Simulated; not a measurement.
Several occupations of a hcp lattice at one composition, 4 Ru, 4 Ir, 4 Pt. Sites, in fractions of the cell 4.146 2.394 0.000; 0.000 4.788 4.423; 4.146 -2.394 4.423 Å:

| cell | sites |
| --- | --- |
| 1 | Ir (0.04 0.29 0.96), Ir (0.04 0.96 0.29), Ir (0.54 0.12 0.12), Ir (0.96 0.04 0.71), Pt (0.46 0.54 0.21), Pt (0.46 0.88 0.88), Pt (0.96 0.38 0.38), Pt (0.96 0.71 0.04), Ru (0.04 0.62 0.62), Ru (0.46 0.21 0.54), Ru (0.54 0.46 0.79), Ru (0.54 0.79 0.46) |
| 2 | Ir (0.04 0.96 0.29), Ir (0.46 0.21 0.54), Ir (0.96 0.38 0.38), Ir (0.96 0.71 0.04), Pt (0.04 0.62 0.62), Pt (0.46 0.88 0.88), Pt (0.54 0.12 0.12), Pt (0.54 0.46 0.79), Ru (0.04 0.29 0.96), Ru (0.46 0.54 0.21), Ru (0.54 0.79 0.46), Ru (0.96 0.04 0.71) |
| 3 | Ir (0.46 0.21 0.54), Ir (0.46 0.88 0.88), Ir (0.54 0.79 0.46), Ir (0.96 0.04 0.71), Pt (0.04 0.62 0.62), Pt (0.46 0.54 0.21), Pt (0.96 0.38 0.38), Pt (0.96 0.71 0.04), Ru (0.04 0.29 0.96), Ru (0.04 0.96 0.29), Ru (0.54 0.12 0.12), Ru (0.54 0.46 0.79) |

Each was relaxed without symmetry on coarser meshes and computed once more. All numbers below come from DFT PBE, scalar-relativistic, plane waves, PAW.

Plane waves to 420 eV, a k mesh through Γ of 8×6×6 on the computed 12-atom cell and Gaussian smearing (0.10 eV); no spin polarisation.

Warren–Cowley parameters of the first shell of the sublattice with most elements (negative: unlike neighbours preferred):
```tsv
cell	Ir-Ru	Pt-Ru
1	0.00	0.00
2	-0.25	-0.25
3	0.00	0.00
```

Forces of up to 0.06 eV/Å remain on the final mesh.

Which occupation is lowest in energy, and by how much?

Cells 2, 3 are lowest, within 8 meV/atom of each other and so too close to rank here.
| cell | E − E(lowest) (meV/atom) | V (Å³/atom) |
| --- | --- | --- |
| 2 | 0.0 | 14.64 |
| 3 | 4.2 | 14.66 |
| 1 | 14.4 | 14.66 |

The final mesh leaves forces up to 0.06 eV/Å and stresses up to 0.6 GPa: the relaxation ran on a coarser mesh, so the cell's shape, its bonds and its energy belong partly to that mesh.

Spin–orbit coupling is left out, which can shift energies with elements as heavy as these.

Cost: 6 runs of about 30 core-minutes in all (earlier runs that led there not counted), on Arm Neoverse V2 (shared hosts).